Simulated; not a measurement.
# TiS: the cost of one run

Computed with an electronic-structure code (DFT PBE, scalar-relativistic, plane waves, PAW, unless a step's input says otherwise).

**1. The system as given**

Symmetry: I4_1md, No. 109, tetragonal system. The conventional cell has a = 3.235 Å, b = 3.235 Å, c = 11.356 Å, α = 90.00°, β = 90.00°, γ = 90.00°. Ti (site symmetry 2mm) has 6 S at 2.48 Å as nearest neighbours. Around S (site symmetry 2mm) lie 6 Ti at 2.48 Å.

Structure file:

```xyz
4
Lattice="-1.6175 1.6175 5.6778 1.6175 -1.6175 5.6778 1.6175 1.6175 -5.6778" Properties=species:S:1:pos:R:3 pbc="T T T"
Ti    1.6175    0.0000    5.4312
Ti    0.0000    0.0000    8.2701
S     1.6175    0.0000    0.7076
S     0.0000    0.0000    3.5465
```

The start is the relaxed end of an invented cell (made as: random cell by space group and Wyckoff sites (I4_1md, No. 109)), taken up again for a closer look.

**2. The guess as it stands, on a coarse mesh**

input.yaml reads:

```yaml
crystal:
  lattice:
    - [-1.6174898, 1.6174898, 5.6777912]
    - [1.6174898, -1.6174898, 5.6777912]
    - [1.6174898, 1.6174898, -5.6777912]
  atoms:
    - { symbol: Ti, position: [0.478285, 0.978285, 0.5] }
    - { symbol: Ti, position: [0.728285, 0.728285, 0.0] }
    - { symbol: S, position: [0.062315, 0.562315, 0.5] }
    - { symbol: S, position: [0.312315, 0.312315, 0.0] }
basis:
  ecutwfc: 420
kpoints:
  mp_grid: { grid: [8, 8, 8] }
hamiltonian:
  xc: pbe
scf:
  occupations: { method: gaussian, width: 0.1 }
  lower_state_search: "off"
output:
  forces: true
  stress: true
  eigenvalues: true
```

Started as:

```bash
dft run input.yaml --threads 1 --pin off --max-ram 3072MiB --backend cpu --events-out ev --progress --plain --runs-dir out
```

**Question.** How long does this run take on 1 thread of AMD EPYC 9R45 (Zen 5), shared host, and how much memory does it need?

About 2.5 s, with a peak of 0.41 GiB.
